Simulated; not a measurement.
The system is WC.

```
W C
1.0
     1.64035   -2.11804    0.00000
     1.64035    2.11804    0.00000
     0.00000    0.00000    4.30942
W C
1 1
Direct
  0.50000 0.50000 0.50000
  0.00000 0.00000 0.00000
```

The cell was built by a generator and needn't be a form met in nature.

- Program: an electronic-structure code
- Task: relaxation of cell and atoms
- Functional: PBEsol
- Potentials or basis: built-in PAW
- Cutoff: 420 eV (not typed: the program's choice for these potentials)
- k mesh: 10 × 10 × 6
- Occupations: fermi-dirac, width 0.05 eV
- Spin: no spin polarisation

At the start: volume 14.97 Å³/atom.

How do energy, volume and symmetry change on relaxing?

It ends after 17 steps and the volume is 11.32 Å³/atom (-24.4 %); space group Cmmm (No. 65, to 0.05 Å).

The path:
```csv
step,energy change (eV),largest force (eV/Å),volume (Å³)
1,0.0000,0.0000,29.94
2,-0.8365,0.0000,27.43
3,-1.6439,0.0000,25.49
4,-2.4092,0.0000,23.97
5,-3.1113,0.0000,22.65
6,-3.6605,0.0000,21.50
7,-4.0259,0.0000,21.88
8,-4.1879,0.0000,21.83
9,-4.2224,0.0000,22.45
10,-4.2237,0.0000,22.46
11,-4.2237,0.0000,22.49
12,-4.2237,0.0000,22.48
13,-4.2368,0.0000,22.48
14,-4.2378,0.0000,22.60
15,-4.2379,0.0000,22.65
16,-4.2379,0.0000,22.64
17,-4.2381,0.0000,22.64
```

Final structure:
```xyz
2
Lattice="1.4696 -2.5676 0.0000 1.4696 2.5676 0.0000 0.0000 0.0000 3.0006" Properties=species:S:1:pos:R:3 pbc="T T T"
W     1.4696    0.0000    1.5003
C     0.0000    0.0000    0.0000
```

Caveat: the volume moved by over 15 %; the plane-wave basis is chosen anew once the cell has moved, so the energies of steps on either side of that aren't comparable; the PAW data sets come from PBE, with cores solved anew for the run's functional, which leaves a small shift of forces and pressure.

The PBEsol cell relaxation behind this (2 atoms in its input) took 29 s of wall time on 2 threads of Arm Neoverse V1, with a peak memory of 0.35 GiB. Launch command: `dft run input.yaml --threads 2 --pin off --max-ram 5632MiB --backend cpu --events-out ev --progress --plain --runs-dir out`. The host was shared, and the program was a development build.
